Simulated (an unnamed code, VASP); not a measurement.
# GaP: VASP beside the unnamed code

```
Ga P
1.0
     3.84211    0.00000    0.00000
    -1.92106    3.32737    0.00000
     0.00000    0.00000    6.47450
Ga P
2 2
Direct
  0.33333 0.66667 0.00174
  0.66667 0.33333 0.50174
  0.33333 0.66667 0.37326
  0.66667 0.33333 0.87326
```

Change from the starting cell: uniaxial_z strain +2.2%.

Alike in both runs: task single point; functional PBE; k mesh 12 × 12 × 4; occupations fermi-dirac, width 0.02 eV; no spin polarisation.

|  | VASP | unnamed code |
| --- | --- | --- |
| version | VASP 6.6.1 | unnamed code |
| potentials or method | VASP PAW PBE potentials, release 64 (Ga_d, P) | plane waves, PAW |
| plane-wave cutoff (eV) | 520 | 420 |
| valence electrons in the cell | 36 | 36 |

The unnamed code gave:

* gap on the k mesh at the Fermi level (eV): 1.51
* pressure (GPa): 0.6
* largest component of the traceless stress (GPa): 2.20
* rms of the force components (eV/Å): 0.010

Q: Which values does VASP return?

A: gap on the k mesh at the Fermi level (eV): 1.51; pressure (GPa): 0.7; largest component of the traceless stress (GPa): 2.20; rms of the force components (eV/Å): 0.008.

Atom by atom the forces differ by 0.002 eV/Å (rms over components).

A k mesh can miss the band edges.
